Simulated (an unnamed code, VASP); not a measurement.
## One calculation of MgO2, two programs

```
Mg O
1.0
    -2.04067    2.04067    2.43548
     2.04067   -2.04067    2.43548
     2.04067    2.04067   -2.43548
Mg O
2 4
Cartesian
  0.0000 0.0000 1.2177
  0.0000 0.0000 3.6532
  0.5039 2.5445 0.0000
  1.5368 -0.5039 2.4355
  1.5368 0.5039 0.0000
  0.5039 1.5368 2.4355
```

Alike in both runs: functional PBE; k mesh 8 × 8 × 8; no spin polarisation.

The unnamed code relaxed the structure, and its values are those at the end. VASP's run is a single point on that final structure, the one shown.

```csv
,VASP,unnamed code
version,VASP 6.6.1,unnamed code
potentials or method,"VASP PAW PBE potentials, release 64 (Mg, O)","scalar-relativistic, plane waves, PAW"
plane-wave cutoff (eV),520,600
occupations,"gaussian, width 0.01 eV",fixed
valence electrons in the cell,28,44
```

|  | VASP | unnamed code | unnamed code less VASP |
| --- | --- | --- | --- |
| gap on the k mesh at the Fermi level (eV) | 3.56 | 3.60 | +0.044 |
| least direct gap on the mesh (eV) | 4.50 | 4.54 | +0.041 |
| rms of the force components (eV/Å) | 0.110 | 0.000 | -0.1095 |

The two sets of potentials don't hold the same shells in valence.

 A k mesh can miss the band edges.

How long it took:

|  | unnamed code | VASP |
| --- | --- | --- |
| wall time | 20 s | not given |
| run on | 2 threads | 1 core |
| processor | Arm Neoverse V1 | Intel Xeon Platinum 8559C (Emerald Rapids) |
| launch command | `dft run input.yaml --threads 2 --pin off --max-ram 6144MiB --backend cpu --events-out ev --progress --plain --runs-dir out` | `mpirun -np 1 vasp_std > vasp.out` |

Each time is that of a single run on a shared host, so it is rough. The unnamed code's time covers its whole relaxation, of 6 steps. The unnamed code was a development build.
